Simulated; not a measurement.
## V started on a Y site in rocksalt YN, 64 atoms, charge 0

All numbers come from an electronic-structure code (PAW, plane waves, no spin–orbit coupling) at the single k point (¼, ¼, ¼) without its symmetry partners. The atoms were relaxed with PBEsol in a fixed cell; other functionals are single points on those atoms unless said otherwise. The valence top and gap of the host come from its small cell on a dense mesh, with the band extrema sought between the mesh points, lined up by the mean potential, PBEsol gap 0.07 eV, r²SCAN gap 0.54 eV.

Cell: a = 9.713 Å, b = 9.713 Å, c = 9.713 Å, α = 90.00°, β = 90.00°, γ = 90.00°.

Nearest atoms after relaxation, from the placed atom (for vacancies from the middle of the vacant sites): N at 1.87 Å, N at 1.87 Å, N at 1.88 Å, N at 2.76 Å, N at 2.77 Å, N at 2.78 Å, Y at 3.15 Å, Y at 3.15 Å.

Chemical potentials μ are those of reference phases of the elements at zero temperature by the same functional (the usual solids, diamond for C, grey Sn, and the molecules H2, N2, O2, F2, Cl2, Br2 and S8).

| functional | E(defect) − E(host) − Σ nμ + q·E_VBM (eV) | monopole (eV) | alignment (eV) | formation energy at E_F = VBM (eV) | moment (μB) | wall time, shared host |
| --- | --- | --- | --- | --- | --- | --- |
| PBEsol | 3.06 | 0.00 | 0.00 | 3.06 | 0 (no spin) | 39 s on NVIDIA H100 (relaxation) |
| r²SCAN | 3.45 | 0.00 | 0.00 | 3.45 | 0 (no spin) | 9.8 s on NVIDIA H100 |

The runs had no spin polarisation though PBEsol leaves holes or close levels at the Fermi level; a state of higher spin may be lower.

All elements are taken at their own reference at once; growth conditions shift these energies, within the limits that competing phases set.

One k point and a cell of this size can leave errors of several tenths of an eV in such numbers.
